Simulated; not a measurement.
Unnamed-code input

```yaml
crystal:
  lattice:
    - [-1.6547957155, 1.6547957155, 1.6547957155]
    - [1.6547957155, -1.6547957155, 1.6547957155]
    - [1.6547957155, 1.6547957155, -1.6547957155]
  atoms:
    - { symbol: Nb, position: [0.0, 0.0, 0.0] }
hamiltonian:
  xc: hse06
  pseudopotentials:
    kind: paw
    paw:
      Nb: "pseudopotentials/Nb.paw"
basis:
  ecutwfc: 420
  fft_grid_basis: typed
kpoints:
  mp_grid: { grid: [7, 7, 7], shift: [0, 0, 0] }
magnetization:
  spin_polarized: false
scf:
  occupations: { method: fermi_dirac, width: 0.1 }
```

Output

```
Engine: dft, x86_64-unknown-linux-gnu
Pseudopotentials: kind: paw
Pseudopotential: Nb, paw, valence charge 13, recommended cutoff 420 eV (normal) 
Functional definition: HSE06
  parameter a = 0.25
  parameter omega = 0.11/bohr
  exchange = pbe_x - a*pbe_x_sr(omega) + a*exact_x_sr(omega)
  correlation = pbe_c
Crystal: 1 atoms, lattice volume = 18.126 Å³
Basis set: ecut = 420 eV, 369 PW (Γ)
Bands: 11, of which v1, the nominal top of the filled ones, is band 7 counted from 1 (6 counted from 0)
Symmetry: 48 space group operations
Space group: Im-3m (ITA 229), of the structure as read, at distance tolerance 2.6e-5 Å
k-points: 20 of 343
Non-local potential: Nb, projectors of the file, l = 0: 3, l = 1: 2, l = 2: 2, l = 3: 1
PAW form: soft (Blöchl's): semilocal exchange-correlation on the pseudo side does not see the compensation charge
PAW frozen core: Nb, regenerated for the run's functional, and the local potential with it (the file was generated under x = pbe(κ = 0.804, μ = 0.2195149727645171), c = pbe(β = 0.06672455060314922))
PAW one-centre angular grid: Nb, 590 points (default); XC on 64 Gauss nodes
Initial density: superposition of atomic densities (neutral atoms: chi_scale 0, normalization atom), corrected by the library's trained network
Initial wavefunctions: pseudopotential atomic-orbital guess
Functional: x = pbe(κ = 0.804, μ = 0.2195149727645171), c = pbe(β = 0.06672455060314922), warm-up for x = pbe(κ = 0.804, μ = 0.2195149727645171) + 0.25 (exact − pbe) at short range (hse, ω = 0.20786987370883472 Å⁻¹), c = pbe(β = 0.06672455060314922); HSE06 as pw.x's `hse` composes it (authors' and Libxc's form: `xc: wpbeh`)
SCF iter   1: F=—  HF=-4552.300747 eV  |F-HF|=—  |Δ(HF+E_count)|=         —  Δρ=5.13e-3  dr2=4.10e-3  ethr=1.77e-3  ⟨swp⟩=6.8  Hψ=880  notcnv=0
iter 2 solved again at ethr=1.86e-6 eV; its pass at ethr=3.15e-5 eV (dr2=2.42e-4 eV) is discarded
SCF iter   2: F=—  HF=-4552.299792 eV  |F-HF|=—  |Δ(HF+E_count)|=   9.55e-4  Δρ=1.71e-3  dr2=2.44e-4  ethr=1.86e-6  ⟨swp⟩=2.2  Hψ=793  notcnv=0  defer=1
SCF iter   3: F=—  HF=-4552.299805 eV  |F-HF|=—  |Δ(HF+E_count)|=   1.26e-5  Δρ=6.37e-4  dr2=3.37e-5  ethr=1.86e-6  ⟨swp⟩=2.0  Hψ=356  notcnv=0
SCF iter   4: F=—  HF=-4552.299808 eV  |F-HF|=—  |Δ(HF+E_count)|=   3.80e-6  Δρ=3.16e-5  dr2=5.13e-8  ethr=2.59e-7  ⟨swp⟩=2.0  Hψ=710  notcnv=0
SCF iter   5: F=—  HF=-4552.299808 eV  |F-HF|=—  |Δ(HF+E_count)|=  7.06e-10  Δρ=2.92e-6  dr2=9.55e-10  ethr=3.94e-10  ⟨swp⟩=3.0  Hψ=401  notcnv=0
SCF iter   6: F=-4552.299808 eV  HF=-4552.299808 eV  |F-HF|=2.18e-11  |Δ(HF+E_count)|=  2.18e-11  Δρ=6.78e-7  dr2=3.94e-11  ethr=7.34e-12  ⟨swp⟩=3.0  Hψ=466  notcnv=0
SCF 1 converged in 6 iterations: F = -4552.299808 eV  dr2 = 3.94e-11
Initial density: handed on by an earlier stage of this run
Initial wavefunctions: those handed on with the density
Functional: x = pbe(κ = 0.804, μ = 0.2195149727645171) + 0.25 (exact − pbe) at short range (hse, ω = 0.20786987370883472 Å⁻¹), c = pbe(β = 0.06672455060314922); HSE06 as pw.x's `hse` composes it (authors' and Libxc's form: `xc: wpbeh`)
Exchange kernel: α = 0.2500, screened, ω = 0.2079 Å⁻¹, Wigner–Seitz truncation, v(0) = 1044.7867 eV·Å³, q-mesh 7×7×7, nearest image of the exchange supercell L = 20.06 Å, pair-density grid 12×12×12, without the augmentation charges, whose exchange is taken in its separable form by FFT convolution over the k-point mesh (sized by the pseudopotential files, 16×16×16 at the most), smooth part of the exact exchange by density-matrix convolution
Frozen-core exchange: fock
iter 1 solved again at ethr=2.10e-4 eV; its pass at ethr=1.00e-1 eV (dr2=2.73e-2 eV) is discarded
SCF iter   1: F=—  HF=-4554.252245 eV  |F-HF|=—  |Δ(HF+E_count)|=         —  Δρ=1.13e-2  dr2=3.16e-2  ethr=2.10e-4  ⟨swp⟩=3.4  Hψ=887  notcnv=0
SCF iter   2: F=—  HF=-4554.239405 eV  |F-HF|=—  |Δ(HF+E_count)|=   1.28e-2  Δρ=2.09e-3  dr2=2.16e-3  ethr=2.10e-4  ⟨swp⟩=3.0  Hψ=484  notcnv=0
SCF iter   3: F=—  HF=-4554.246623 eV  |F-HF|=—  |Δ(HF+E_count)|=   7.22e-3  Δρ=2.55e-3  dr2=1.13e-3  ethr=3.84e-6  ⟨swp⟩=3.0  Hψ=469  notcnv=0
SCF iter   4: F=—  HF=-4554.246261 eV  |F-HF|=—  |Δ(HF+E_count)|=   3.62e-4  Δρ=8.08e-4  dr2=1.26e-4  ethr=3.84e-6  ⟨swp⟩=3.0  Hψ=408  notcnv=0
SCF iter   5: F=—  HF=-4554.246555 eV  |F-HF|=—  |Δ(HF+E_count)|=   2.94e-4  Δρ=4.24e-4  dr2=3.38e-5  ethr=3.71e-7  ⟨swp⟩=3.0  Hψ=407  notcnv=0
SCF iter   6: F=-4554.246544 eV  HF=-4554.246544 eV  |F-HF|=2.26e-8  |Δ(HF+E_count)|=   1.04e-5  Δρ=3.46e-5  dr2=4.93e-6  ethr=2.05e-7  ⟨swp⟩=3.0  Hψ=405  notcnv=0
SCF 2 stopped early in 6 iterations: F = -4554.246544 eV  dr2 = 4.93e-6
hybrid outer 1: dexx = +9.067e-3 eV, tail = 1.69e-5 eV
Exchange kernel: α = 0.2500, screened, ω = 0.2079 Å⁻¹, Wigner–Seitz truncation, v(0) = 1044.7867 eV·Å³, q-mesh 7×7×7, nearest image of the exchange supercell L = 20.06 Å, pair-density grid 12×12×12, without the augmentation charges, whose exchange is taken in its separable form by FFT convolution over the k-point mesh (sized by the pseudopotential files, 16×16×16 at the most), smooth part of the exact exchange by density-matrix convolution
Frozen-core exchange: fock
SCF iter   1: F=—  HF=-4554.246517 eV  |F-HF|=—  |Δ(HF+E_count)|=         —  Δρ=1.15e-4  dr2=2.72e-6  ethr=6.52e-7  ⟨swp⟩=4.3  Hψ=549  notcnv=0
iter 2 solved again at ethr=7.44e-11 eV; its pass at ethr=1.69e-8 eV (dr2=9.67e-9 eV) is discarded
SCF iter   2: F=—  HF=-4554.246516 eV  |F-HF|=—  |Δ(HF+E_count)|=   8.71e-7  Δρ=2.14e-5  dr2=3.54e-7  ethr=7.44e-11  ⟨swp⟩=3.2  Hψ=915  notcnv=0
SCF iter   3: F=—  HF=-4554.246518 eV  |F-HF|=—  |Δ(HF+E_count)|=   1.23e-6  Δρ=2.97e-5  dr2=1.55e-7  ethr=7.44e-11  ⟨swp⟩=3.9  Hψ=568  notcnv=0  defer=1
SCF iter   4: F=-4554.246518 eV  HF=-4554.246518 eV  |F-HF|=1.07e-8  |Δ(HF+E_count)|=   7.40e-8  Δρ=1.10e-5  dr2=1.88e-8  ethr=7.44e-11  ⟨swp⟩=3.3  Hψ=499  notcnv=0  defer=2
SCF 3 converged in 4 iterations: F = -4554.246518 eV  dr2 = 1.88e-8
hybrid outer 2: dexx = +1.894e-6 eV, tail = 4.21e-8 eV, Δε = 4.92e-3 eV (about 2.82e-4 eV left of the loop's levels)
hybrid SCF converged: 2 outer / 10 inner (+6 warm-up), last move |dexx| = 1.89e-6 eV, tail = 4.21e-8 eV
Stability not checked: this state was not tested for a lower state beside it, because the functional holds exact exchange (a hybrid, or Hartree-Fock), whose exchange loop this test does not read (fock_operator; see scf.lower_state_search)
Free energy (F): -4554.246518 eV
Frozen-core exchange: fock
Harris-Foulkes:  -4554.246518 eV  (|F-HF|=1.07e-8)
Internal energy: -4554.194372 eV  (E = F + TS)
E sigma→0 (E₀):  -4554.220445 eV
Entropy (-TS):   -0.052145 eV (-52.145 meV/atom)
Fermi energy:    17.399287 eV
--- Per-component energies (eV) ---
  E_band       = -94.813332
  E_kinetic    = 393.918243
  E_local      = -691.014364  (includes V_loc(G=0)·N_el)
  E_nonlocal   = 117.926613
  E_hartree    = 213.622371
  E_xc         = -140.830855
  E_vxc        = -169.407793  (∫ρ·V_xc dr)
  E_exx        = -35.993546  (= α·E_x^exact, valence–valence)
  E_paw        = -3073.442461  (= ΣΔE_a)
  E_vpaw       = -101.496512  (= ΣTr[D̂ρ^β])
  E_aug_tail   = 0.000006  (compensation charges beyond the density's cutoff)
  E_ewald      = -1337.962807
  E_core_change = -0.417572  (= ΣΔE_core)
  E_smearing   = -0.052145  (= −TS)
  E_closure    = -0.000000  (closes the sum)
  Σ components = -4554.246518   (vs F -4554.246518, Δ=9.09e-13)
--- Band table (eV; the first three rows and the last of 20) ---
  k-point 0: bands = ["-40.7234", "-14.5397", "-14.5397", "-14.5397", "10.6278", "18.2141", "18.2141", "18.2141", "21.5806"]
  k-point 1: bands = ["-40.6732", "-14.8441", "-14.6288", "-14.5411", "11.5178", "17.5935", "17.9186", "19.0745", "20.9610"]
  k-point 2: bands = ["-40.5586", "-15.4922", "-14.8234", "-14.5438", "13.1461", "16.4413", "17.4635", "21.0951", "21.4134"]
  k-point 19: bands = ["-40.2836", "-15.5497", "-15.4898", "-15.4898", "13.5259", "13.6433", "22.5080", "22.5080", "23.4842"]
  guard bands above this table: 2 of the run's 11 bands. The solve was not asked for them (output.publish_guard_bands: true or output.eigenvalues: true publishes all)
```

The unnamed-code run behind this needed 3.2 s (wall time) on 4 threads (processor not recorded). The unnamed code was a development build.
